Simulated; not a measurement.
Level of theory: DFT PBE, scalar-relativistic, plane waves, PAW. All cells share a 420 eV cutoff and Γ-centred k meshes spaced at most about 0.3 Å⁻¹ (about 0.25 or finer for metals, 2π included). No spin polarisation.

Temperature and zero-point effects are left out.

Two forms of Lu5F3 were relaxed alike.

1.

```
Lu F
1.0
     4.38786   -5.94346    0.00000
     4.38786    5.94346    0.00000
     0.00000    0.00000    3.43108
Lu F
5 3
Direct
  0.50000 0.50000 0.00000
  0.00000 0.50000 0.00000
  0.50000 0.00000 0.00000
  0.18211 0.18211 0.50000
  0.81789 0.81789 0.50000
  0.00000 0.00000 0.00000
  0.84560 0.15440 0.50000
  0.15440 0.84560 0.50000
```

2.

```
Lu F
1.0
    -3.15905    3.15905    8.94758
     3.15905   -3.15905    8.94758
     3.15905    3.15905   -8.94758
Lu F
10 6
Direct
  0.00000 0.00000 0.00000
  0.50000 0.50000 0.00000
  0.50471 0.00471 0.84591
  0.99529 0.84120 0.50000
  0.84120 0.34120 0.84591
  0.65880 0.50471 0.50000
  0.00471 0.15880 0.50000
  0.34120 0.49529 0.50000
  0.49529 0.99529 0.15409
  0.15880 0.65880 0.15409
  0.78864 0.71136 0.50000
  0.21136 0.28864 0.50000
  0.28864 0.78864 0.07728
  0.71136 0.21136 0.92272
  0.75000 0.75000 0.00000
  0.25000 0.25000 0.00000
```

Question: Which is lower in energy, and by how much?

Answer: Cell 2 is lower, by 33 meV/atom. Cell 1 has space group Cmmm (No. 65), 22.4 Å³/atom and no gap on its mesh; cell 2 has space group I4/mcm (No. 140), 22.3 Å³/atom and no gap. Counting F atoms around Lu (those within 1.25 times the shortest such distance or 1.15 times the sum of covalent radii, 1.27 where that leaves under three; a plus sign parts nearer from farther groups; the shortest distance is added where it exceeds 1.18 times the sum of covalent radii; a slash parts the counts of unlike sites), cell 1 has Lu 4/4+2 from 3.0 Å/6+8 from 4.4 Å and cell 2 has Lu 2+1/4. In cell 1, around Lu on a site of symmetry mmm lie 6 Lu at 3.28–3.43 Å and 4 Lu at 3.69 Å; around Lu on a site of symmetry 2/m lie 4 F at 3.01 Å, 6 Lu at 3.43–3.48 Å, 2 F at 3.69 Å and 2 Lu at 3.69 Å; F on a site of symmetry mmm has 4 Lu at 2.34 Å, 4 F at 2.51 Å, 2 F at 3.43 Å and 4 Lu at 3.69 Å; 2 more sites not described. In cell 2, around Lu on a site of symmetry 4/m lie 4 F at 2.26 Å; Lu on a site of symmetry m is surrounded by 2 F at 2.76 Å, 1 F at 3.03 Å and 6 Lu at 3.09–3.31 Å; F on a site of symmetry m2m is surrounded by 2 Lu at 2.26 Å and 2 Lu at 3.03 Å; 1 more site not described. Both come from invented guesses. The lowest form computed isn't among them: it has space group R-3m (No. 166), 23.9 Å³/atom and lies 4 meV/atom below the best shown.

Cells relaxed within their symmetry can be saddle points. Some types were kept out of the candidates beforehand, so the set may lack a known form.
